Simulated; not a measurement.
**SiTe2 (element-swapped structure): how the settings move a single-point run**

Question: which choices in the input matter for SiTe2 (element-swapped structure)?

Computed with an electronic-structure code (reference: DFT PBE, plane waves, PAW, scalar-relativistic, no spin polarisation, unless a step's input says otherwise).

### 1 The system as given

It takes space group I-42d (No. 122, tetragonal). The conventional cell has a = 6.015 Å, b = 6.015 Å, c = 9.675 Å, α = 90.00°, β = 90.00°, γ = 90.00°. Around Te (site symmetry 2) lie 2 Si at 2.36 Å. Si (site symmetry -4) has 4 Te at 2.36 Å as nearest neighbours.

Structure file:

```xyz
6
Lattice="0.0000 6.0147 0.0000 6.0147 0.0000 0.0000 3.0074 3.0074 -4.8373" Properties=species:S:1:pos:R:3 pbc="T T T"
Te    4.3739    4.5110   -3.6280
Te    1.5037    4.6482   -1.2093
Te    7.6555    7.5184   -3.6280
Te    4.5110    1.3665   -1.2093
Si    0.0000    0.0000    0.0000
Si    3.0074    6.0147   -2.4186
```

### 2 The reference run

Input file input.yaml:

```yaml
crystal:
  lattice:
    - [0.0, 6.014709, 0.0]
    - [6.014709, 0.0, 0.0]
    - [3.007355, 3.007355, -4.837291]
  atoms:
    - { symbol: Te, position: [0.375, 0.3522, 0.75] }
    - { symbol: Te, position: [0.6478, 0.125, 0.25] }
    - { symbol: Te, position: [0.875, 0.8978, 0.75] }
    - { symbol: Te, position: [0.1022, 0.625, 0.25] }
    - { symbol: Si, position: [0.0, 0.0, 0.0] }
    - { symbol: Si, position: [0.75, 0.25, 0.5] }
  symmetry: { tolerance: 0.0003 }
kpoints:
  mp_grid: { grid: [4, 4, 4], shift: [0, 0, 0] }
magnetization:
  spin_polarized: false
scf:
  occupations: { method: fermi_dirac, width: 0.0836 }
hamiltonian:
  pseudopotentials: { kind: paw }
  xc: pbe
basis:
  ecutwfc: 420
output:
  forces: true
  stress: true
  eigenvalues: true
```

Run with:

```console
> dft run input.yaml --threads 1 --pin off --max-ram 2560MiB --backend cpu --events-out ev --progress --plain --runs-dir out
```

The log of the run, cut to the lines that bear on the results:

```text
Warning: RAYON_NUM_THREADS=1 ignored (pool sized by the plan → 1); use --threads N
[...]
Pseudopotentials: kind: paw
Pseudopotential: Te, paw, valence charge 16, recommended cutoff 420 eV (normal), Te.paw
Pseudopotential: Si, paw, valence charge 4, recommended cutoff 420 eV (normal), Si.paw
Functional definition: PBE
[...]
Crystal: 6 atoms, lattice volume = 174.997 Å³
Basis set: ecut = 420 eV, 3401 PW (Γ), exchange–correlation on 90×90×90 points (8 copies of the dense FFT grid, shifted against one another)
Bands: 44, of which v1, the nominal top of the filled ones, is band 36 counted from 1 (35 counted from 0)
Symmetry: 8 space group operations
Space group: I-42d (ITA 122), of the structure as read, at distance tolerance 1.7e-3 Å
k-points: 13 of 64 (time reversal used)
[...]
SCF iter   1: F=—  HF=-29190.187092 eV  |F-HF|=—  |Δ(HF+E_count)|=         —  Δρ=1.21e-3  dr2=1.67e-3  ethr=1.77e-3  ⟨swp⟩=7.8  Hψ=2605  notcnv=0
[...]
SCF iter   6: F=-29190.187412 eV  HF=-29190.187412 eV  |F-HF|=1.67e-8  |Δ(HF+E_count)|=   3.79e-8  Δρ=7.75e-6  dr2=9.41e-8  ethr=1.39e-10  ⟨swp⟩=8.5  Hψ=2992  notcnv=0
[...]
SCF converged after 6 iterations
Free energy (F): -29190.187412 eV
[...]
E sigma→0 (E₀):  -29190.187398 eV
Entropy (-TS):   -0.000027 eV (-0.005 meV/atom)
Fermi energy:    8.405007 eV
[...]
--- Forces (eV/Å), atoms counted from 1 ---
  atom   1  Te     2.50191914    -0.00000000     0.00000013
  atom   2  Te     0.00000000    -2.50191914    -0.00000013
  atom   3  Te    -2.50191914     0.00000000    -0.00000013
  atom   4  Te    -0.00000000     2.50191914     0.00000013
  atom   5  Si     0.00000000    -0.00000000    -0.00000000
  atom   6  Si     0.00000000     0.00000000    -0.00000000
[...]
--- Stress (GPa, compression-positive) ---
       15.656923      -0.000000       0.000000
       -0.000000      15.656923       0.000000
        0.000000       0.000000      11.127349
  P = ⅓ Tr σ = 14.1471 GPa (141.471 kbar)
--- Band table (eV; the first three rows and the last of 13) ---
[...]
```

Run time: 3.9 s. Hardware: 1 thread of an x86-64 CPU, shared host; peak memory 0.43 GiB.

### 3 Variant: xc lda

input.yaml, as its differences from that of step 2:

```diff
@@ -21,3 +21,3 @@
   pseudopotentials: { kind: paw }
-  xc: pbe
+  xc: lda
 basis:
```

Run with:

```console
> dft run input.yaml --threads 1 --pin off --max-ram 2560MiB --backend cpu --events-out ev --progress --plain --runs-dir out
```

The log of the run, cut to the lines that bear on the results:

```text
Warning: RAYON_NUM_THREADS=1 ignored (pool sized by the plan → 1); use --threads N
[...]
[... 3 set-up lines as earlier in the session ...]
Functional definition: SPW92
[...]
Crystal: 6 atoms, lattice volume = 174.997 Å³
Basis set: ecut = 420 eV, 3401 PW (Γ)
Bands: 44, of which v1, the nominal top of the filled ones, is band 36 counted from 1 (35 counted from 0)
[... 2 set-up lines as earlier in the session ...]
k-points: 13 of 64 (time reversal used)
[...]
SCF iter   1: F=—  HF=-28525.089771 eV  |F-HF|=—  |Δ(HF+E_count)|=         —  Δρ=4.68e-3  dr2=1.49e-2  ethr=1.77e-3  ⟨swp⟩=8.0  Hψ=2612  notcnv=0
[...]
SCF iter   6: F=-28525.086800 eV  HF=-28525.086800 eV  |F-HF|=2.95e-9  |Δ(HF+E_count)|=   6.43e-8  Δρ=4.50e-6  dr2=5.42e-8  ethr=1.39e-10  ⟨swp⟩=8.6  Hψ=2902  notcnv=0
[...]
SCF converged after 6 iterations
Free energy (F): -28525.086800 eV
[...]
E sigma→0 (E₀):  -28525.086780 eV
Entropy (-TS):   -0.000040 eV (-0.007 meV/atom)
Fermi energy:    8.089062 eV
[...]
--- Forces (eV/Å), atoms counted from 1 ---
  atom   1  Te     2.18236065    -0.00000000     0.00000011
  atom   2  Te     0.00000000    -2.18236065    -0.00000011
  atom   3  Te    -2.18236065     0.00000000    -0.00000011
  atom   4  Te    -0.00000000     2.18236065     0.00000011
  atom   5  Si     0.00000000     0.00000000    -0.00000000
  atom   6  Si     0.00000000     0.00000000    -0.00000000
[...]
--- Stress (GPa, compression-positive) ---
       11.648067      -0.000000       0.000000
       -0.000000      11.648067       0.000000
        0.000000       0.000000       7.518830
  P = ⅓ Tr σ = 10.2717 GPa (102.717 kbar)
--- Band table (eV; the first three rows and the last of 13) ---
[...]
```

Wall time 3.8 s (1 thread of an x86-64 CPU, shared host); peak memory 0.41 GiB.

Total energies don't compare across a change of functional; the pressure goes from 14.1 to 10.3 GPa, the gap on the mesh goes from 1.42 to 1.34 eV and the largest force goes from 2.50 to 2.18 eV/Å. At this fixed cell a lower pressure means that this functional prefers a smaller volume than the reference.

### 4 Variant: lower_state_search standard, dr2_threshold 1.0e-09

input.yaml, as its differences from that of step 2:

```diff
@@ -19,2 +19,4 @@
   occupations: { method: fermi_dirac, width: 0.0836 }
+  lower_state_search: standard
+  convergence: { dr2_threshold: 1.0e-09 }
 hamiltonian:
```

Run with:

```console
> dft run input.yaml --threads 1 --pin off --max-ram 2560MiB --backend cpu --events-out ev --progress --plain --runs-dir out
```

The log of the run, cut to the lines that bear on the results:

```text
Warning: output.stress: scf.convergence.dr2_threshold = 1e-9 eV is looser than the 6e-10 eV advised for a printed stress (1e-10 eV for each atom of the cell: 6). What an SCF threshold leaves in a stress goes as its square root, and in the free energy as the threshold itself, and one [...]
Warning: RAYON_NUM_THREADS=1 ignored (pool sized by the plan → 1); use --threads N
[...]
[... 4 set-up lines as earlier in the session ...]
[...]
Crystal: 6 atoms, lattice volume = 174.997 Å³
Basis set: ecut = 420 eV, 3401 PW (Γ), exchange–correlation on 90×90×90 points (8 copies of the dense FFT grid, shifted against one another)
Bands: 44, of which v1, the nominal top of the filled ones, is band 36 counted from 1 (35 counted from 0)
[... 2 set-up lines as earlier in the session ...]
k-points: 13 of 64 (time reversal used)
[...]
SCF iter   1: F=—  HF=-29190.187092 eV  |F-HF|=—  |Δ(HF+E_count)|=         —  Δρ=1.21e-3  dr2=1.67e-3  ethr=1.77e-3  ⟨swp⟩=7.8  Hψ=2605  notcnv=0
[...]
SCF iter   8: F=-29190.187412 eV  HF=-29190.187412 eV  |F-HF|=1.75e-10  |Δ(HF+E_count)|=   4.34e-9  Δρ=3.19e-7  dr2=3.95e-10  ethr=1.39e-12  ⟨swp⟩=9.5  Hψ=2403  notcnv=0
[...]
SCF converged after 8 iterations
Free energy (F): -29190.187412 eV
[...]
E sigma→0 (E₀):  -29190.187398 eV
Entropy (-TS):   -0.000027 eV (-0.005 meV/atom)
Fermi energy:    8.405032 eV
[...]
--- Forces (eV/Å), atoms counted from 1 ---
  atom   1  Te     2.50191508    -0.00000000     0.00000013
  atom   2  Te     0.00000000    -2.50191508    -0.00000013
  atom   3  Te    -2.50191508     0.00000000    -0.00000013
  atom   4  Te    -0.00000000     2.50191508     0.00000013
  atom   5  Si     0.00000000     0.00000000    -0.00000000
  atom   6  Si     0.00000000     0.00000000    -0.00000000
[...]
--- Stress (GPa, compression-positive) ---
       15.656853      -0.000000       0.000000
       -0.000000      15.656853       0.000000
        0.000000       0.000000      11.127283
  P = ⅓ Tr σ = 14.1470 GPa (141.470 kbar)
--- Band table (eV; the first three rows and the last of 13) ---
[...]
```

Run time: 4.4 s. Hardware: 1 thread of an x86-64 CPU, shared host; peak memory 0.43 GiB.

The changed input (search for lower states and convergence setting) leaves the energy the same to the digits printed. Cost: 8 SCF cycles against 6.

### 5 Changed: symmetry.detect false, chi_scale 0.1, tolerance left out

input.yaml, as its differences from that of step 2:

```diff
@@ -12,3 +12,3 @@
     - { symbol: Si, position: [0.75, 0.25, 0.5] }
-  symmetry: { tolerance: 0.0003 }
+  symmetry: { detect: false }
 kpoints:
@@ -19,2 +19,3 @@
   occupations: { method: fermi_dirac, width: 0.0836 }
+  initial_density: { chi_scale: 0.1 }
 hamiltonian:
@@ -28 +29,5 @@
   eigenvalues: true
+  write_density: true
+  write_potential: true
+  elf: true
+  volumetric_format: npy
```

Run with:

```console
> dft run input.yaml --threads 1 --pin off --max-ram 2560MiB --backend cpu --events-out ev --progress --plain --runs-dir out
```

The log of the run, cut to the lines that bear on the results:

```text
Warning: RAYON_NUM_THREADS=1 ignored (pool sized by the plan → 1); use --threads N
[...]
[... 4 set-up lines as earlier in the session ...]
[...]
Crystal: 6 atoms, lattice volume = 174.997 Å³
Basis set: ecut = 420 eV, 3401 PW (Γ), exchange–correlation on 90×90×90 points (8 copies of the dense FFT grid, shifted against one another)
Bands: 44, of which v1, the nominal top of the filled ones, is band 36 counted from 1 (35 counted from 0)
Symmetry: 1 space group operations
k-points: 36 of 64 (time reversal used)
[...]
SCF iter   1: F=—  HF=-29190.479283 eV  |F-HF|=—  |Δ(HF+E_count)|=         —  Δρ=2.84e-2  dr2=1.41e0  ethr=3.10e-3  ⟨swp⟩=8.0  Hψ=7225  notcnv=0
[...]
SCF iter   8: F=-29190.187412 eV  HF=-29190.187412 eV  |F-HF|=1.19e-8  |Δ(HF+E_count)|=   1.75e-7  Δρ=2.56e-6  dr2=1.52e-8  ethr=1.39e-10  ⟨swp⟩=17.0  Hψ=11987  notcnv=0
[...]
SCF converged after 8 iterations
Free energy (F): -29190.187412 eV
[...]
E sigma→0 (E₀):  -29190.187398 eV
Entropy (-TS):   -0.000027 eV (-0.005 meV/atom)
Fermi energy:    8.405044 eV
[...]
--- Forces (eV/Å), atoms counted from 1 ---
  atom   1  Te     2.50192050    -0.00000058    -0.00000023
  atom   2  Te    -0.00000045    -2.50191810     0.00000018
  atom   3  Te    -2.50191812     0.00000246    -0.00000244
  atom   4  Te     0.00000249     2.50192050     0.00000255
  atom   5  Si    -0.00000140    -0.00000250     0.00000011
  atom   6  Si    -0.00000284    -0.00000146    -0.00000011
[...]
--- Stress (GPa, compression-positive) ---
       15.656851       0.000000       0.000007
        0.000000      15.656851       0.000008
        0.000007       0.000008      11.127192
  P = ⅓ Tr σ = 14.1470 GPa (141.470 kbar)
--- Band table (eV; the first three rows and the last of 36) ---
[...]
```

Wall time 14 s (1 thread of an x86-64 CPU, shared host); peak memory 0.51 GiB.

The changed use of symmetry and start doesn't alter the result here (within 0.5 meV/atom).

### 6 A further run, with the input changed

input.yaml, as its differences from that of step 2:

```diff
@@ -19,2 +19,4 @@
   occupations: { method: fermi_dirac, width: 0.0836 }
+  mixing: { algorithm: anderson, beta: 0.001, ndim: 1 }
+  max_iter: 75
 hamiltonian:
```

Run with:

```console
> dft run input.yaml --threads 1 --pin off --max-ram 2560MiB --backend cpu --events-out ev --progress --plain --runs-dir out
```

The log of the run, cut to the lines that bear on the results:

```text
Warning: RAYON_NUM_THREADS=1 ignored (pool sized by the plan → 1); use --threads N
[...]
[... 4 set-up lines as earlier in the session ...]
[...]
Crystal: 6 atoms, lattice volume = 174.997 Å³
Basis set: ecut = 420 eV, 3401 PW (Γ), exchange–correlation on 90×90×90 points (8 copies of the dense FFT grid, shifted against one another)
Bands: 44, of which v1, the nominal top of the filled ones, is band 36 counted from 1 (35 counted from 0)
[... 2 set-up lines as earlier in the session ...]
k-points: 13 of 64 (time reversal used)
[...]
SCF iter  38: F=-29190.187412 eV  HF=-29190.187412 eV  |F-HF|=1.06e-8  |Δ(HF+E_count)|=    0.00e0  Δρ=1.85e-6  dr2=1.15e-8  ethr=1.59e-11  ⟨swp⟩=2.6  Hψ=2108  notcnv=0
[...]
SCF converged after 38 iterations
Free energy (F): -29190.187412 eV
[...]
E sigma→0 (E₀):  -29190.187398 eV
Entropy (-TS):   -0.000027 eV (-0.005 meV/atom)
Fermi energy:    8.405033 eV
[...]
--- Forces (eV/Å), atoms counted from 1 ---
  atom   1  Te     2.50191391    -0.00000000     0.00000013
  atom   2  Te     0.00000000    -2.50191391    -0.00000013
  atom   3  Te    -2.50191391     0.00000000    -0.00000013
  atom   4  Te    -0.00000000     2.50191391     0.00000013
  atom   5  Si     0.00000000     0.00000000    -0.00000000
  atom   6  Si     0.00000000     0.00000000    -0.00000000
[...]
--- Stress (GPa, compression-positive) ---
       15.656923      -0.000000       0.000000
       -0.000000      15.656923       0.000000
        0.000000       0.000000      11.127373
  P = ⅓ Tr σ = 14.1471 GPa (141.471 kbar)
--- Band table (eV; the first three rows and the last of 13) ---
[...]
```

It took 20 s on 1 thread of an x86-64 CPU, shared host; peak memory 0.54 GiB.

### 7 Can this result be trusted?

The program finished normally. That alone doesn't make the input a sound one.

Look at the input: scf.mixing.algorithm is anderson; scf.mixing.beta is 0.001; scf.mixing.ndim is 1. What could go wrong: mixing too weak. The residual crept for many cycles and then fell at once, which so weak a step can't do by itself: the program changed its mixing. Several mixing settings were changed at once, so this run can't tell how much each is to blame.

The way back: delete scf.mixing.algorithm, scf.mixing.beta and scf.mixing.ndim (the default then holds).

With the changed mixing the energy agrees within 0.5 meV/atom. Cost: 38 SCF cycles against 6, 20 s against 3.9 s.

### 8 All runs together

| run | ending | energy change | pressure (GPa) | gap (eV) | force (eV/Å) | cycles | time |
| --- | --- | --- | --- | --- | --- | --- | --- |
| reference | converged | 0 | 14.1 | 1.42 | 2.50 | 6 | 3.9 s |
| 1: xc lda | converged | not comparable | 10.3 | 1.34 | 2.18 | 6 | 3.8 s |
| 2: lower_state_search standard, dr2_threshold 1.0e-09 | converged | 0.0 meV/atom | 14.1 | 1.42 | 2.50 | 8 | 4.4 s |
| 3: symmetry.detect false, chi_scale 0.1, tolerance left out | converged | 0.0 meV/atom | 14.1 | 1.42 | 2.50 | 8 | 14 s |
| 4: mixing.algorithm anderson, mixing.beta 0.001, mixing.ndim 1 | converged | 0.0 meV/atom | 14.1 | 1.42 | 2.50 | 38 | 20 s |

Times don't compare one to one where runs were asked for different outputs or read a saved state (see the inputs); cycles may leave out searches for a lower state.

Residual by cycle in the longest SCF loop of each run; runs are numbered as in the table. The quantity is the density residual dr2, in eV.

| cycle | reference | run 1 | run 2 | run 3 | run 4 |
| --- | --- | --- | --- | --- | --- |
| 1 | 0.00167 | 0.0149 | 0.00167 | 1.41 | 0.00167 |
| 4 | 9.5e-6 | 1.2e-5 | 9.5e-6 | 7.7e-4 | 0.00208 |
| 8 | - | - | 3.9e-10 | 1.5e-8 | 0.00207 |
| 11 | - | - | - | - | 0.00205 |
| 14 | - | - | - | - | 0.00204 |
| 18 | - | - | - | - | 0.00202 |
| 21 | - | - | - | - | 0.00201 |
| 25 | - | - | - | - | 0.002 |
| 28 | - | - | - | - | 0.00198 |
| 31 | - | - | - | - | 0.00197 |
| 35 | - | - | - | - | 1.4e-5 |
| 38 | - | - | - | - | 1.2e-8 |

What this shows: Of the converged runs whose energies compare with the reference's, none moves it noticeably. The structure is not at rest: the sound run finds 14 GPa, so these are no properties of the relaxed crystal.  The gap of the reference lacks spin-orbit coupling, though the cell holds Te.

Caveats on the reference run: the structure is made up and not relaxed.
